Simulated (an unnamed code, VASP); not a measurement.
**Two plane-wave programs on TiB**

```
Ti B
1.0
     1.61280   -4.17469    0.00000
     1.61280    4.17469    0.00000
     0.00000    0.00000    3.00962
Ti B
2 2
Cartesian
  1.6128 -2.9714 2.2572
  1.6128 2.9714 0.7524
  1.6128 -0.4881 2.2572
  1.6128 0.4881 0.7524
```

Alike in both runs: functional LDA; k mesh 14 × 14 × 14; occupations gaussian, width 0.1 eV; no spin polarisation.

The unnamed code relaxed the structure, and its values are those at the end. VASP's run is a single point on that final structure, the one shown.

|  | VASP | unnamed code |
| --- | --- | --- |
| version | VASP 6.6.1 | unnamed code |
| potentials or method | VASP PAW LDA potentials, release 64 (Ti_sv, B) | scalar-relativistic, plane waves, PAW |
| plane-wave cutoff (eV) | 520 | 420 |
| valence electrons in the cell | 30 | 30 |

|  | VASP | unnamed code | unnamed code less VASP |
| --- | --- | --- | --- |
| gap on the k mesh at the Fermi level (eV) | none | none | - |
| pressure (GPa) | 0.4 | 0.0 | -0.38 |
| rms of the force components (eV/Å) | 0.007 | 0.000 | -0.0072 |

A gap of «none» marks a metal or a gap that the smearing closes.

Time and hardware:

- unnamed code: 192 s of wall time on 1 thread of an Arm Neoverse V1, started by `dft run input.yaml --threads 1 --pin off --max-ram 2560MiB --backend cpu --events-out ev --progress --plain --runs-dir out`.

Each run was timed once on a host shared with other jobs, which can slow it. The unnamed code's time covers its whole relaxation, of 9 steps. The unnamed code was a development build. These times show the scale of the cost.
